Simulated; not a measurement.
**Is this BRu structure a true minimum?**

The cell was found from a structure generator's guess, not taken from experiment.

The calculation used an electronic-structure code, DFT PBE, scalar-relativistic, plane waves, PAW. Cutoff 420 eV; k points 22×22×22 on the computed 2-atom cell (Γ-centred); Gaussian smearing, width 0.10 eV; no spin polarisation.

The cell below (2 atoms, space group Fm-3m (No. 225)) is relaxed within its symmetry.

```
B Ru
1.0
     0.00000    2.18720    2.18720
     2.18720    0.00000    2.18720
     2.18720    2.18720    0.00000
B Ru
1 1
Direct
  0.50000 0.50000 0.50000
  0.00000 0.00000 0.00000
```

For the test a repeat of it with 4 atoms (edges 3.09, 3.09, 5.36 Å) was strained at random (σ = 1.5 % a component), the atoms were moved at random (σ = 0.10 Å), and all was relaxed again on a coarse 12×12×12 mesh (in the run’s order of axes) with 0.20 eV smearing, with no symmetry imposed.

**Question.** What happens?

**Answer.** It doesn't return. The energy falls by 69 meV/atom on that mesh, the volume changes by -1.1 %, and the end has space group R-3m (No. 166) at a loose tolerance. Relaxed again on a 24×24×24 mesh with 0.10 eV smearing, the new structure lies 70 meV/atom below the first (mesh in the axes of the run's cell; the cell below is made exact in the group named). Space group R-3m (No. 166), trigonal, a = 2.878 Å, c = 8.650 Å. B has 6 Ru at 2.20 Å; around Ru lie 6 B at 2.20 Å.

Space group R-3m:H (No. 166). a = 2.878 Å, b = 2.878 Å, c = 8.650 Å, α = 90.00°, β = 90.00°, γ = 120.00°
```json
{"atom": "B", "site": "3b", "symmetry": "-3m", "x": "0.6667", "y": "0.3333", "z": "0.8333"}
{"atom": "Ru", "site": "3a", "symmetry": "-3m", "x": "0.0000", "y": "0.0000", "z": "0.0000"}
```

Wall-clock times, where recorded: PBE single point (4 atoms), 3.7 s; PBE cell relaxation (3 runs, 2 to 4 atoms), 9.6 s to 7 min each. They ran on one thread of Intel Xeon 6975P-C (Granite Rapids). Launch command: `dft run input.yaml --threads 1 --pin off --max-ram 2560MiB --backend cpu --events-out ev --progress --plain --runs-dir out`. Each time covers all that its run computed. The hosts were shared with other jobs. The program was a development build.
